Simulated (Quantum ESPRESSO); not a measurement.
Runs of Quantum ESPRESSO 7.5 on Ni2C. The cell holds a slab with vacuum, 6 atoms: a = 2.492 Å, b = 2.492 Å, c = 21.802 Å, α = 90.00°, β = 90.00°, γ = 120.00°. The cell was built by a generator and needn't be a form met in nature.

```tsv
level	potentials or basis	cutoff (eV)	form of the LDA correlation	gap on the mesh (eV)	moment (μB)	largest force (eV/Å)
LDA	PseudoDojo 0.4.1 SR LDA standard	1333	PW92	none	2.64	(a)
optB86b-vdW	SSSP 1.3 efficiency PBE	748	-	none	2.76	0.40
rev-vdW-DF2	SSSP 1.3 efficiency PBE	748	-	none	2.74	0.37
vdW-DF-cx	SSSP 1.3 efficiency PBE	748	-	none	(b)	0.50
PBE	SSSP 1.3 efficiency PBE	748	-	none	0.81	0.29
```

Alike in all rows: task single point; spin collinear, ferromagnetic start; cell as given; k mesh 10 × 10 × 1; smearing cold 0.15 eV.

Estimate the missing entries.

(a) 0.76; (b) 0.03.

Caveats: the potentials were made for another functional, which shifts forces and pressure (some runs).

A k mesh can miss the band edges.

A gap of «none» marks a metal or a gap under the smearing width.

Not every run made on this cell is shown here.

Time and hardware: 5 timed runs behind this (inputs of 6 atoms) took 5.6 to 17 min of wall time each (median 11 min), on one thread of Arm Neoverse V2 or Intel Xeon 6975P-C (Granite Rapids). Of these: LDA single point, 5.6 min; rev-vdW-DF2 single point, 17 min. This isn't a like-for-like benchmark. The hosts were shared with other jobs, which can slow a run.
